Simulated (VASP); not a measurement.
# MgZn2O3 (P6/mmm) in VASP: further runs

Runs on MgZn2O3. Level: PBE. Tasks: relaxation of cell and atoms.

Everything below comes from runs of VASP 6.6.1. Logs are shortened: lines on timing, memory, paths and dates and some standing lists are left out, and cuts for length are marked.

### 1 The crystal as given

The structure is hexagonal, space group P6/mmm (No. 191). The conventional cell has a = 4.504 Å, b = 4.504 Å, c = 4.944 Å, α = 90.00°, β = 90.00°, γ = 120.00°. Mg (site symmetry 6/mmm) is surrounded by 2 O at 2.47 Å and 6 Zn at 2.60 Å. Zn (site symmetry -6m2) is surrounded by 2 O at 2.47 Å and 3 Zn at 2.60 Å and 3 Mg at 2.60 Å. Around O (site symmetry -6m2) lie 2 Zn at 2.47 Å and 6 O at 2.60 Å. O (site symmetry 6/mmm) is surrounded by 2 Mg at 2.47 Å and 6 O at 2.60 Å.

The cell was built by a generator and needn't be a form met in nature.

### 2 Relaxation of cell and atoms, PBE

The input, INCAR:

```
ALGO     = Fast           # electronic algorithm
EDIFF    = 1E-4           # SCF threshold, eV
EDIFFG   = -0.08          # ionic threshold
ENCUT    = 520            # plane-wave cutoff, eV
GGA      = PE             # functional
IBRION   = 2              # ionic algorithm
ISIF     = 3              # what is computed and relaxed
ISMEAR   = 0              # smearing method
LASPH    = T              # aspherical terms in the spheres
LCHARG   = F              # write CHGCAR
LREAL    = F              # projectors in reciprocal space
LWAVE    = F              # write WAVECAR
NELM     = 60             # most SCF steps
NSW      = 24             # ionic steps
PREC     = Normal         # precision mode
SIGMA    = 0.15           # smearing width, eV
```

The input, KPOINTS:

```
k-points
0
Gamma
  4 4 3
```

The input, POSCAR:

```
MgZn2O3
1.0
    4.5044133700      0.0000000000      0.0000000000
   -2.2522066900      3.9009364100      0.0000000000
    0.0000000000      0.0000000000      4.9442425900
Mg Zn O
1 2 3
Direct
    0.0000000000      0.0000000000      0.5000000000
    0.3333333300      0.6666666700      0.5000000000
    0.6666666700      0.3333333300      0.5000000000
    0.3333333300      0.6666666700      0.0000000000
    0.6666666700      0.3333333300      0.0000000000
    0.0000000000      0.0000000000      0.0000000000
```

Potentials or basis: VASP PAW PBE potentials, release 64 (Mg, Zn, O).

Launch:

```console
cat potpaw_PBE.64/Mg/POTCAR potpaw_PBE.64/Zn/POTCAR potpaw_PBE.64/O/POTCAR > POTCAR
mpirun -np 1 vasp_std > vasp.out
```

OUTCAR:

```text
EDIFF = 1E-4
   EDIFFG = -0.08
   ENCUT = 520
   GGA = PE
   IBRION = 2
   ISIF = 3
   ISMEAR = 0
   LASPH = T
   LREAL = F
   NELM = 60
   NSW = 24
   PREC = Normal

 ion  position               nearest neighbor table
   1  0.000  0.000  0.500-   6 2.47   6 2.47   2 2.60   3 2.60   3 2.60   2 2.60   3 2.60   2 2.60

   2  0.333  0.667  0.500-   4 2.47   4 2.47   3 2.60   3 2.60   1 2.60   1 2.60   1 2.60   3 2.60

   3  0.667  0.333  0.500-   5 2.47   5 2.47   2 2.60   2 2.60   1 2.60   1 2.60   1 2.60   2 2.60

   4  0.333  0.667  0.000-   2 2.47   2 2.47
   5  0.667  0.333  0.000-   3 2.47   3 2.47
   6  0.000  0.000  0.000-   1 2.47   1 2.47

  LATTYP: Found a hexagonal cell.
 ALAT       =     4.5044133700
 C/A-ratio  =     1.0976440624

  Lattice vectors:

 A1 = (   4.5044133700,   0.0000000000,   0.0000000000)
 A2 = (  -2.2522066900,   3.9009364100,   0.0000000000)
 A3 = (   0.0000000000,   0.0000000000,   4.9442425900)

Analysis of symmetry for initial positions (statically):
=====================================================================
 Subroutine PRICEL returns:
 Original cell was already a primitive cell.

 Routine SETGRP: Setting up the symmetry group for a
 hexagonal supercell.

 Subroutine GETGRP returns: Found 24 space group operations
 (whereof 24 operations were pure point group operations)
 out of a pool of 24 trial point group operations.

The static configuration has the point symmetry D_6h.

Analysis of symmetry for dynamics (positions and initial velocities):
=====================================================================
 Subroutine PRICEL returns:
 Original cell was already a primitive cell.

 Routine SETGRP: Setting up the symmetry group for a
 hexagonal supercell.

 Subroutine GETGRP returns: Found 24 space group operations
 (whereof 24 operations were pure point group operations)
 out of a pool of 24 trial point group operations.

The dynamic configuration has the point symmetry D_6h.

 Subroutine INISYM returns: Found 24 space group operations
 (whereof 24 operations are pure point group operations),
 and found     1 'primitive' translations

----------------------------------------------------------------------------------------

                                     Primitive cell

[... 73 lines left out ...]
   ISTART =      0    job   : 0-new  1-cont  2-samecut
   ICHARG =      2    charge: 1-file 2-atom 10-const
   ISPIN  =      1    spin polarized calculation?
   LNONCOLLINEAR =      F non collinear calculations
   LSORBIT =      F    spin-orbit coupling
   LASPH  =      T    aspherical Exc in radial PAW
   ENCUT  =  520.0 eV  38.22 Ry    6.18 a.u.   8.38  8.38  9.19*2*pi/ulx,y,z
   NELM   =     60;   NELMIN=  2; NELMDL= -5     # of ELM steps
   EDIFF  = 0.1E-03   stopping-criterion for ELM
   LREAL  =      F    real-space projection
   EDIFFG = -.8E-01   stopping-criterion for IOM
   NSW    =     24    number of steps for IOM
   IBRION =      2    ionic relax: 0-MD 1-quasi-New 2-CG
   NFREE  =      1    steps in history (QN), initial steepest desc. (CG)
   ISIF   =      3    stress and relaxation
   ISYM   =      2    0-nonsym 1-usesym 2-fastsym
   POTIM  = 0.5000    time-step for ionic-motion
   TEBEG  =    0.0;   TEEND  =   0.0 temperature during run
   PSTRESS=    0.0 pullay stress
   NELECT =      44.0000    total number of electrons
   NUPDOWN=      -1.0000    fix difference up-down
   EMIN   =  10.00;   EMAX   =-10.00  energy-range for DOS
   EFERMI =   0.00;   METHOD = LEGACY
   ISMEAR =     0;   SIGMA  =   0.15  broadening in eV -4-tet -1-fermi 0-gaus
   EFERMI_NEDOS =   21; number of points for ismear=-14 and -15
   IALGO  =     68    algorithm
   IMIX   =      4    mixing-type and parameters
     AMIX     =   0.40;   BMIX     =  1.00
     AMIX_MAG =   1.60;   BMIX_MAG =  1.00
  volume/ion in A,a.u.               =      14.48        97.71
  Fermi-wavevector in a.u.,A,eV,Ry     =   1.304939  2.465976 23.168883  1.702865
  Thomas-Fermi vector in A             =   2.435841
   LORBIT       =      0    0 simple, 1 ext, 2 COOP (PROOUT), +10 PAW based schemes
   GGA     = PE    functional components
   LHFCALC =     F    Hartree Fock is set to
   AEXX    =    0.0000 exact exchange contribution
   IVDW    =     0    specifies the selected vdW correction
   LEPSILON=     F    determine dielectric tensor
   LRPA    =     F    only Hartree local field effects (RPA)
 conjugate gradient relaxation of ions
 non-spin polarized calculation
 RMM-DIIS sequential band-by-band and
 Gauss-broadening in eV      SIGMA  =   0.15
  energy-cutoff  :      520.00
  volume of cell :       86.88
 maximum number of plane-waves:      2370
   NGX = 17   NGY = 17   NGZ = 19

--------------------------------------- Ionic step        1  -------------------------------------------

 number of electron      43.9999971 magnetization

 Free energy of the ion-electron system (eV)
  ---------------------------------------------------
  ext. energy  EPLUGINS =         0.00000000
  ---------------------------------------------------
  free energy    TOTEN  =       -14.06799786 eV

  energy without entropy =      -13.89419534  energy(sigma->0) =      -13.98109660

------------------------ aborting loop because EDIFF is reached ----------------------------------------

  FORCE on cell =-STRESS in cart. coord.  units (eV):
  Direction    XX          YY          ZZ          XY          YZ          ZX
  --------------------------------------------------------------------------------------
  -------------------------------------------------------------------------------------
  Total        2.4123040      2.4123041    -13.3544381     -0.0000000     -0.0000000      0.0000000
  in kB       44.4872691     44.4872691   -246.2800993     -0.0000001     -0.0000000      0.0000000
  external PRESSURE =     -52.4351870 kB  Pullay stress =       0.0000000 kB
[... 821 lines left out ...]
     25       3.5908      0.00000
     26       7.2691      0.00000

[... ionic steps 4 to 11 ...]

--------------------------------------- Ionic step       12  -------------------------------------------

 number of electron      44.0000055 magnetization

------------------------ aborting loop because EDIFF is reached ----------------------------------------
[... 75 lines left out ...]
--------------------------------------- Ionic step       14  -------------------------------------------

 number of electron      44.0000069 magnetization

 Free energy of the ion-electron system (eV)
  ---------------------------------------------------
  ext. energy  EPLUGINS =         0.00000000
  ---------------------------------------------------
  free energy    TOTEN  =       -22.58257497 eV

  energy without entropy =      -22.57360631  energy(sigma->0) =      -22.57809064

 E-fermi :  -0.0330     XC(G=0):  -9.1178

 val. band max:       -0.1615699524   @ k =   0.0000   0.0000   0.3333
 cond. band min:       0.4020244467   @ k =   0.2500  -0.0000   0.0000
 fundamental gap:      0.5635943992
 Fermi energy:        -0.0329888192
[... 263 lines left out ...]
  FREE ENERGIE OF THE ION-ELECTRON SYSTEM (eV)
  ---------------------------------------------------
  free  energy   TOTEN  =       -22.5825749729 eV

  energy  without entropy=      -22.5736063150  energy(sigma->0) =      -22.57809064

 reached required accuracy - stopping structural energy minimisation
```

OSZICAR:

```text
N       E                     dE             d eps       ncg     rms          rms(c)
DAV:   1     0.349369489515E+03    0.34937E+03   -0.21656E+04   416   0.202E+03
DAV:   2     0.267472408839E+02   -0.32262E+03   -0.31406E+03   454   0.430E+02
DAV:   3    -0.170803764014E+02   -0.43828E+02   -0.42137E+02   500   0.143E+02
[... 153 lines left out ...]
DAV:   1    -0.225853465927E+02   -0.40317E-02   -0.66198E-02   430   0.209E+00    0.379E-01
RMM:   2    -0.225829874092E+02    0.23592E-02   -0.62104E-03   416   0.576E-01    0.165E-01
RMM:   3    -0.225827000033E+02    0.28741E-03   -0.65294E-04   319   0.164E-01    0.831E-02
RMM:   4    -0.225825821081E+02    0.11790E-03   -0.20288E-04   235   0.101E-01    0.193E-02
RMM:   5    -0.225825749729E+02    0.71352E-05   -0.32565E-05   192   0.381E-02
  14 F= -.22582575E+02 E0= -.22578091E+02  d E =-.130056E-02
```

CONTCAR:

```text
MgZn2O3
   1.00000000000000
     5.6132304470356358   -0.0000000016243903    0.0000000000000000
    -2.8066152311553938    4.8612001696436256   -0.0000000000000000
    -0.0000000000000000   -0.0000000000000001    3.5090984933047671
  Mg              Zn              O
     1     2     3
Direct
     1.0000000000000000    0.0000000000000000    0.5000000000000000
     0.3333333300000021    0.6666666699999979    0.5000000000000000
     0.6666666699999979    0.3333333300000021    0.5000000000000000
     0.3333333300000021    0.6666666699999979    0.0000000000000000
     0.6666666699999979    0.3333333300000021    0.0000000000000000
     1.0000000000000000    0.0000000000000000    0.0000000000000000

  0.00000000E+00  0.00000000E+00  0.00000000E+00
  0.00000000E+00  0.00000000E+00  0.00000000E+00
  0.00000000E+00  0.00000000E+00  0.00000000E+00
  0.00000000E+00  0.00000000E+00  0.00000000E+00
  0.00000000E+00  0.00000000E+00  0.00000000E+00
  0.00000000E+00  0.00000000E+00  0.00000000E+00
```

Run time: 99 s. Hardware: 1 thread of Intel Xeon Platinum 8488C (Sapphire Rapids), shared host; peak memory 0.17 GiB.

What came out:

```yaml
Free_energy: -22.5826 eV
Relaxed_volume: 15.96 Å³/atom
Relaxed_cell: a = 5.613 Å, b = 5.613 Å, c = 3.509 Å, α = 90.00°, β = 90.00°, γ = 120.00°
Space_group_after_relaxing_to_0.05_Å: P6/mmm (No. 191)
Energy_gained_by_relaxing: 1419.1 meV/atom
Ionic_steps: 14
Pressure_after_relaxing: -0.3 GPa
Band_gap_on_the_k_mesh: none (metal or under the smearing width)
```

The path:
```csv
step,energy change (eV),largest force (eV/Å),pressure (GPa),volume (Å³)
1,0.0000,0.0000,-5.24,86.88
2,-1.9316,0.0000,-3.98,80.59
3,10.3810,0.0000,205.25,57.55
4,-2.7568,0.0000,-3.39,78.57
5,-6.1384,0.0000,23.40,68.71
6,-6.0014,0.0000,34.66,67.01
7,-6.1438,0.0000,26.22,68.24
8,-6.4459,0.0000,34.27,69.50
9,-6.4474,0.0000,34.13,69.46
10,-7.2687,0.0000,25.20,74.54
11,-8.4702,0.0000,4.21,91.07
12,-8.5140,0.0000,0.52,95.25
13,-8.5133,0.0000,-0.11,95.82
14,-8.5146,0.0000,-0.26,95.75
```

Final structure:
```yaml
crystal:
  lattice:
    - [5.61323, 0.00000, 0.00000]
    - [-2.80662, 4.86120, 0.00000]
    - [0.00000, 0.00000, 3.50910]
  atoms:
    - { symbol: Mg, position: [0.00000, 0.00000, 0.50000] }
    - { symbol: Zn, position: [0.33333, 0.66667, 0.50000] }
    - { symbol: Zn, position: [0.66667, 0.33333, 0.50000] }
    - { symbol: O, position: [0.33333, 0.66667, 0.00000] }
    - { symbol: O, position: [0.66667, 0.33333, 0.00000] }
    - { symbol: O, position: [0.00000, 0.00000, 0.00000] }
```

Caveat: the k mesh is coarse (spacing up to 0.42 Å⁻¹), so the values aren't converged; the relaxation stopped at a loose force limit of 0.08 eV/Å, so its end isn't a converged minimum.

### 3 Relaxation of cell and atoms, PBE

This run uses another cell than the first one, of 11.96 Å³/atom, 0.826 times its volume.

INCAR is that of step 2.

The input, KPOINTS:

```
k-points
0
Gamma
  5 5 2
```

The input, POSCAR:

```
MgZn2O3
1.0
    3.2600000000      0.0000000000      0.0000000000
   -1.6300000000      2.8232428200      0.0000000000
    0.0000000000      0.0000000000      7.8000000000
Mg Zn O
1 2 3
Direct
    0.0000000000      0.0000000000      0.0000000000
    0.6666666700      0.3333333300      0.6666700000
    0.3333333300      0.6666666700      0.3333300000
    0.6666666700      0.3333333300      0.9166700000
    0.3333333300      0.6666666700      0.5833300000
    0.0000000000      0.0000000000      0.2500000000
```

Potentials or basis: VASP PAW PBE potentials, release 64 (Mg, Zn, O).

Launch:

```console
cat potpaw_PBE.64/Mg/POTCAR potpaw_PBE.64/Zn/POTCAR potpaw_PBE.64/O/POTCAR > POTCAR
mpirun -np 1 vasp_std > vasp.out
```

Wall time 39 s (1 thread of Intel Xeon Platinum 8488C (Sapphire Rapids), shared host); peak memory 0.15 GiB.

Results (log left out):

* Free energy: -29.5707 eV
* Relaxed volume: 12.30 Å³/atom
* Relaxed cell: a = 3.273 Å, b = 3.273 Å, c = 7.952 Å, α = 90.00°, β = 90.00°, γ = 120.00°
* Space group after relaxing (to 0.05 Å): P3m1 (No. 156)
* Energy gained by relaxing: 8.8 meV/atom
* Ionic steps: 9
* Pressure after relaxing: 0.1 GPa
* Largest force after relaxing: 0.033 eV/Å
* Band gap on the k mesh: 1.22 eV, direct

Forces on the atoms (eV/Å):
```
Mg   0.000  0.000  0.005
Zn   0.000  0.000 -0.018
Zn   0.000  0.000  0.006
O    0.000  0.000 -0.011
O    0.000  0.000 -0.015
O    0.000  0.000  0.033
```

Stress tensor (GPa, compression positive):
```
0.01 0.00 0.00
0.00 0.01 0.00
0.00 0.00 0.32
```

Step by step:
```tsv
step	energy change (eV)	largest force (eV/Å)	pressure (GPa)	volume (Å³)
1	0.0000	0.6282	4.32	71.79
2	-0.0394	0.2389	-2.20	75.18
3	-0.0484	0.1685	0.16	74.08
4	-0.0482	0.1707	-1.36	74.25
5	-0.0484	0.1770	-0.40	74.13
6	-0.0513	0.1212	-0.20	73.98
7	-0.0524	0.0960	0.12	73.80
8	-0.0524	0.0967	0.02	73.82
9	-0.0530	0.0331	0.11	73.79
```

Final structure:
```yaml
crystal:
  lattice:
    - [3.27330, 0.00000, 0.00000]
    - [-1.63665, 2.83476, 0.00000]
    - [0.00000, 0.00000, 7.95244]
  atoms:
    - { symbol: Mg, position: [0.00000, 0.00000, 0.99682] }
    - { symbol: Zn, position: [0.66667, 0.33333, 0.66877] }
    - { symbol: Zn, position: [0.33333, 0.66667, 0.33263] }
    - { symbol: O, position: [0.66667, 0.33333, 0.92040] }
    - { symbol: O, position: [0.33333, 0.66667, 0.58446] }
    - { symbol: O, position: [0.00000, 0.00000, 0.24692] }
```

Levels at points of the mesh, in eV from the valence-band top:
```tsv
k point	band 18	band 19	band 20	band 21	band 22	band 23	band 24	band 25	band 26
(0.00, 0.00, 0.00)	-0.39	-0.39	-0.16	0.00	0.00	1.22	4.37	5.40	9.41
(0.00, 0.00, 0.50)	-0.92	-0.37	-0.37	-0.02	-0.02	2.41	2.99	6.36	8.09
```

Caveat: the k mesh is coarse (spacing up to 0.45 Å⁻¹), so the values aren't converged; the relaxation stopped at a loose force limit of 0.08 eV/Å, so its end isn't a converged minimum.
